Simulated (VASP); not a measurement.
## Input and output of a VASP r²SCAN single-point calculation on LiBr (strained rocksalt)

INCAR

```
NSW = 0
IBRION = -1
PREC = Accurate
ISMEAR = 0
LWAVE = .FALSE.
ISIF = 2
LREAL = .FALSE.
EDIFF = 1E-7
ALGO = Normal
NBANDS = 12
ENCUT = 520
LASPH = .TRUE.
LCHARG = .FALSE.
SIGMA = 0.01
NELM = 120
METAGGA = R2SCAN
```

KPOINTS

```
KPOINTS created by Atomic Simulation Environment
0
Gamma
8 8 8
0 0 0
```

KPOINTS_OPT

```
special points
7
Reciprocal
0.0000000000 0.0000000000 0.0000000000 1
0.5000000000 0.0000000000 0.5000000000 1
0.6250000000 0.2500000000 0.6250000000 1
0.3750000000 0.3750000000 0.7500000000 1
0.5000000000 0.5000000000 0.5000000000 1
0.5000000000 0.2500000000 0.7500000000 1
-0.0572920000 0.0572920000 0.0000000000 1
```

POSCAR

```
Li Br
 1.0000000000000000
    -0.0547913009000000    2.7395650435999999    2.7395650435999999
     2.7395650435999999   -0.0547913009000000    2.7395650435999999
     2.6847737427000000    2.6847737427000000    0.0000000000000000
 Li  Br
   1   1
Cartesian
  0.0000000000000000  0.0000000000000000  0.0000000000000000
  2.6847737427000000  2.6847737427000000  2.7395650435999999
```

VASP ran with the recommended PBE PAW datasets (10 valence electrons in the cell).

Command

```
mpirun -np 1 vasp_std
```

From OUTCAR

```
k-points           NKPTS =     95   k-points in BZ     NKDIM =     95   number of bands    NBANDS=     12

   NELECT =      10.0000    total number of electrons

   dimension x,y,z NGX =    30 NGY =   30 NGZ =   28
   dimension x,y,z NGXF=    60 NGYF=   60 NGZF=   56

  energy-cutoff  :      520.00
  volume of cell :       41.11
      direct lattice vectors                 reciprocal lattice vectors
    -0.054791301  2.739565044  2.739565044    -0.178932083  0.178932083  0.182510724
     2.739565044 -0.054791301  2.739565044     0.178932083 -0.178932083  0.182510724
     2.684773743  2.684773743  0.000000000     0.186235433  0.186235433 -0.182510724

 k-points in reciprocal lattice and weights: KPOINTS created by Atomic Simulation Env
   0.00000000  0.00000000  0.00000000       0.002
   0.12500000  0.00000000  0.00000000       0.008
   0.25000000  0.00000000  0.00000000       0.008
   0.37500000  0.00000000  0.00000000       0.008
   0.50000000  0.00000000  0.00000000       0.004
   0.12500000  0.12500000  0.00000000       0.004
   0.25000000  0.12500000  0.00000000       0.008
   0.37500000  0.12500000  0.00000000       0.008
   ...

 E-fermi :   0.2142

 k-point     1 :       0.0000    0.0000    0.0000
  band No.  band energies     occupation
      1     -45.7113      2.00000
      2     -13.9222      2.00000
      3      -0.1046      2.00000
      4       0.0163      2.00000
      5       0.1566      2.00000
      6       5.9478      0.00000
      7      10.9334      0.00000
      8      11.2576      0.00000
      9      11.5736      0.00000
     10      13.4958      0.00000
     11      13.5040      0.00000
     12      13.5998      0.00000

 k-point     2 :       0.1250    0.0000    0.0000
  band No.  band energies     occupation
      1     -45.7112      2.00000
      2     -13.8579      2.00000
      3      -0.6302      2.00000
      4      -0.0573      2.00000
      5       0.1095      2.00000
      6       6.4588      0.00000
      7      10.4146      0.00000
      8      11.1062      0.00000
      9      11.3991      0.00000
     10      12.2703      0.00000
     11      12.5273      0.00000
     12      13.9073      0.00000

 k-point     3 :       0.2500    0.0000    0.0000
  band No.  band energies     occupation
      1     -45.7108      2.00000
      2     -13.6953      2.00000
      3      -1.7159      2.00000
      4      -0.1415      2.00000
      5       0.0012      2.00000
      6       6.9131      0.00000
      7      10.0487      0.00000
      8      10.2657      0.00000
      9      10.5694      0.00000
     10      13.0455      0.00000
     11      13.4817      0.00000
     12      14.3287      0.00000

 k-point     4 :       0.3750    0.0000    0.0000
  band No.  band energies     occupation
      1     -45.7104      2.00000
      2     -13.5207      2.00000
      3      -2.6074      2.00000
      4      -0.2165      2.00000
      5      -0.0999      2.00000
      6       6.6698      0.00000
      7       9.2208      0.00000
      8       9.4535      0.00000
      9      12.0278      0.00000
     10      14.6790      0.00000
     11      14.8868      0.00000
     12      15.2756      0.00000

 k-point     5 :       0.5000    0.0000    0.0000
  band No.  band energies     occupation
      1     -45.7103      2.00000
      2     -13.4444      2.00000
      3      -2.9433      2.00000
      4      -0.2458      2.00000
      5      -0.1400      2.00000
      6       6.5077      0.00000
      7       8.9332      0.00000
      8       9.1757      0.00000
      9      12.9801      0.00000
     10      15.2898      0.00000
     11      16.1882      0.00000
     12      16.8770      0.00000

 k-point     6 :       0.1250    0.1250    0.0000
  band No.  band energies     occupation
      1     -45.7111      2.00000
      2     -13.8311      2.00000
      3      -0.5023      2.00000
      4      -0.3150      2.00000
      5      -0.0307      2.00000
      6       6.7329      0.00000
      7      10.2536      0.00000
      8      10.7441      0.00000
      9      11.1925      0.00000
     10      11.6537      0.00000
     11      14.2508      0.00000
     12      14.2884      0.00000

 k-point     7 :       0.2500    0.1250    0.0000
  band No.  band energies     occupation
      1     -45.7108      2.00000
      2     -13.6956      2.00000
      3      -1.4194      2.00000
      4      -0.3448      2.00000
      5      -0.1994      2.00000
      6       7.4674      0.00000
      7       9.5818      0.00000
      8       9.7336      0.00000
      9      11.2344      0.00000
     10      12.0470      0.00000
     11      14.3744      0.00000
     12      14.9786      0.00000

 k-point     8 :       0.3750    0.1250    0.0000
  band No.  band energies     occupation
      1     -45.7104      2.00000
      2     -13.5209      2.00000
      3      -2.3457      2.00000
      4      -0.4876      2.00000
      5      -0.2990      2.00000
      6       7.4293      0.00000
      7       8.9527      0.00000
      8      10.3013      0.00000
      9      10.5408      0.00000
     10      13.4935      0.00000
     11      15.7586      0.00000
     12      15.9238      0.00000

 k-point     9 :       0.5000    0.1250    0.0000
  band No.  band energies     occupation
      1     -45.7102      2.00000
      2     -13.4119      2.00000
      3      -2.8242      2.00000
      4      -0.6760      2.00000
      5      -0.2796      2.00000
      6       7.1830      0.00000
      7       8.7976      0.00000
      8       9.6592      0.00000
      9      12.0683      0.00000
     10      14.5427      0.00000
     11      16.6892      0.00000
     12      16.9674      0.00000

 k-point    10 :      -0.3750    0.1250    0.0000
  band No.  band energies     occupation
      1     -45.7103      2.00000
      2     -13.4439      2.00000
      3      -2.6846      2.00000
      4      -0.7844      2.00000
      5      -0.1522      2.00000
      6       7.2246      0.00000
      7       9.1199      0.00000
      8       9.4894      0.00000
      9      12.0503      0.00000
     10      15.0216      0.00000
     11      15.3440      0.00000
     12      16.2846      0.00000

 k-point    11 :      -0.2500    0.1250    0.0000
  band No.  band energies     occupation
      1     -45.7106      2.00000
      2     -13.5939      2.00000
      3      -1.9992      2.00000
      4      -0.7284      2.00000
      5       0.0170      2.00000
      6       7.4602      0.00000
      7       9.7294      0.00000
      8       9.8397      0.00000
      9      10.6441      0.00000
     10      13.2128      0.00000
     11      14.8527      0.00000
     12      15.3839      0.00000

 k-point    12 :      -0.1250    0.1250    0.0000
  band No.  band energies     occupation
      1     -45.7109      2.00000
      2     -13.7635      2.00000
      3      -1.1389      2.00000
      4      -0.4366      2.00000
      5       0.1293      2.00000
      6       7.1217      0.00000
      7       9.9032      0.00000
      8      10.6834      0.00000
      9      10.7220      0.00000
     10      12.1489      0.00000
     11      13.6866      0.00000
     12      14.4429      0.00000

 k-point    13 :       0.2500    0.2500    0.0000
  band No.  band energies     occupation
      1     -45.7106      2.00000
      2     -13.5945      2.00000
      3      -1.5798      2.00000
      4      -0.7741      2.00000
      5      -0.4456      2.00000
      6       8.1228      0.00000
      7       8.9476      0.00000
      8       9.2804      0.00000
      9      11.9552      0.00000
     10      12.1944      0.00000
     11      14.9883      0.00000
     12      16.3798      0.00000

 k-point    14 :       0.3750    0.2500    0.0000
  band No.  band energies     occupation
      1     -45.7102      2.00000
      2     -13.4436      2.00000
      3      -2.2231      2.00000
      4      -1.0141      2.00000
      5      -0.5981      2.00000
      6       8.0081      0.00000
      7       8.6546      0.00000
      8       9.7637      0.00000
      9      11.8194      0.00000
     10      13.0216      0.00000
     11      16.2899      0.00000
     12      17.4397      0.00000

 k-point    15 :       0.5000    0.2500    0.0000
  band No.  band energies     occupation
      1     -45.7101      2.00000
      2     -13.3309      2.00000
      3      -2.6091      2.00000
      4      -1.3829      2.00000
      5      -0.5858      2.00000
      6       7.8125      0.00000
      7       9.0908      0.00000
      8      10.5022      0.00000
      9      10.9526      0.00000
     10      13.9655      0.00000
     11      17.3007      0.00000
     12      17.8691      0.00000

 ...

  Total       -0.0834859     -0.0834859     -0.0998832      0.2225359      0.0000000      0.0000000
  in kB       -3.2540389     -3.2540389     -3.8931575      8.6738024      0.0000000      0.0000000
  external PRESSURE =      -3.4670784 kB  Pullay stress =       0.0000000 kB

 POSITION                                       TOTAL-FORCE (eV/Angst)
 -----------------------------------------------------------------------------------
      0.00000      0.00000      0.00000         0.000000     -0.000000     -0.000000
      2.68477      2.68477      2.73957        -0.000000      0.000000      0.000000
 -----------------------------------------------------------------------------------
    total drift:                               -0.000000     -0.000000      0.000000

  FREE ENERGIE OF THE ION-ELECTRON SYSTEM (eV)
  ---------------------------------------------------
  free  energy   TOTEN  =       -19.1468917596 eV

  energy  without entropy=      -19.1468917596  energy(sigma->0) =      -19.14689176
```

- gap between bands v and c: 5.79 eV
- least direct gap: 5.79 eV
- pressure: -0.3 GPa

Band v is the last that the valence electrons fill when counted band by band, and c is the next.

The run took about 2.9 min on one core of a shared host (Intel Xeon Platinum 8488C) and held 0.21 GiB at most.
